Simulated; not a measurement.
# Energy ranking of Sc₂InAs₃ structures

Method: DFT PBE, scalar-relativistic, plane waves, PAW. All cells share a 420 eV cutoff and Γ-centred k meshes spaced at most about 0.3 Å⁻¹ (about 0.25 or finer for metals, 2π included). No spin polarisation.

Formation energies are uncorrected and refer to the elements' standard structures at the same level.

All energies are static (0 K, no zero-point motion). The comparison covers the computed candidates alone. The reference form of As is held partly by dispersion forces, which this level lacks.

Invented guesses were relaxed alike, and ends that match in structure were merged. ΔE counts from the first row. Coordination counts As atoms around In and Sc (those within 1.25 times the shortest such distance or 1.15 times the sum of covalent radii, 1.27 where that leaves under three; a plus sign parts nearer from farther groups; the shortest distance is added where it exceeds 1.18 times the sum of covalent radii). The ends were matched against large subsets of the Crystallography Open Database and the Materials Project, so a missing match doesn't prove that a structure is unreported.

| # | reached from | type and space group | atoms | Å³/atom | coordination | ΔE (meV/atom) | gap on mesh (eV) | in databases |
| --- | --- | --- | --- | --- | --- | --- | --- | --- |
| 1 | LaSi2Ru3 type (P6_3/m), changed on relaxing | P6_3/mcm (No. 193) | 12 | 22.2 | Sc 6, In 6 | 0 | 0.00 | no match |
| 2 | random cell | Cmmm (No. 65) | 6 | 22.8 | Sc 6, In 4 | 255 | 0.00 | no match |
| 3 | Ce2NiGe3 type (P-6m2) | P-6m2 (No. 187) | 6 | 21.8 | Sc 9, In 3 | 510 | 0.00 | no match |
| 4 | Y2AlFe3 type (R-3m) | R-3m (No. 166) | 6 | 22.0 | Sc 6+3, In 6 | 683 | 0.00 | no match |
| 5 | random cell | P4/mmm (No. 123) | 6 | 37.5 | Sc 2, In 4+8 from 3.9 Å | 1141 | 0.00 | no match |

The lowest: Space group P6_3/mcm (No. 193), hexagonal, a = 6.799 Å, c = 6.662 Å. Around Sc lie 6 As at 2.76 Å; In is surrounded by 6 As at 2.92 Å and 2 In at 3.33 Å; As is surrounded by 4 Sc at 2.76 Å and 2 In at 2.92 Å. Its energy over the elements is −0.81 eV/atom. Whether it is stable depends on the other phases of the system, which aren't compared here. An observed structure of this formula, if there is one, may be missing.

```yaml
crystal:
  lattice:
    - [6.79872, 0.00000, 0.00000]
    - [-3.39936, 5.88786, 0.00000]
    - [0.00000, 0.00000, 6.66152]
  atoms:
    - { symbol: Sc, position: [0.33333, 0.66667, 0.00000] }
    - { symbol: Sc, position: [0.66667, 0.33333, 0.50000] }
    - { symbol: Sc, position: [0.66667, 0.33333, 0.00000] }
    - { symbol: Sc, position: [0.33333, 0.66667, 0.50000] }
    - { symbol: In, position: [0.00000, 0.00000, 0.00000] }
    - { symbol: In, position: [0.00000, 0.00000, 0.50000] }
    - { symbol: As, position: [0.35304, 0.00000, 0.25000] }
    - { symbol: As, position: [0.35304, 0.35304, 0.75000] }
    - { symbol: As, position: [0.00000, 0.35304, 0.25000] }
    - { symbol: As, position: [0.64696, 0.00000, 0.75000] }
    - { symbol: As, position: [0.64696, 0.64696, 0.25000] }
    - { symbol: As, position: [0.00000, 0.64696, 0.75000] }
```

The second: Space group Cmmm (No. 65), orthorhombic, a = 7.969 Å, b = 8.832 Å, c = 3.890 Å. Around Sc lie 4 As at 2.79 Å, 2 As at 2.97 Å and 2 In at 2.97 Å; In is surrounded by 4 Sc at 2.97 Å and 4 As at 3.01 Å; around As on a site of symmetry m2m lie 4 Sc at 2.79 Å, 2 As at 2.88 Å and 2 In at 3.01 Å; As on a site of symmetry mmm is surrounded by 4 As at 2.88 Å and 4 Sc at 2.97 Å. Counting As atoms around In and Sc, the first has Sc 6, In 6 and the second has Sc 6, In 4. Cells relaxed within their symmetry can be saddle points.

Space group Cmmm (No. 65). a = 7.969 Å, b = 8.832 Å, c = 3.890 Å, α = 90.00°, β = 90.00°, γ = 90.00°
```csv
atom,site,symmetry,x,y,z
Sc,4e,..2/m,0.2500,0.2500,0.0000
In,2a,mmm,0.0000,0.0000,0.0000
As,4j,m2m,0.5000,0.2398,0.5000
As,2b,mmm,0.5000,0.0000,0.0000
```

Some types were kept out of the candidates beforehand, so the set may lack a known form.
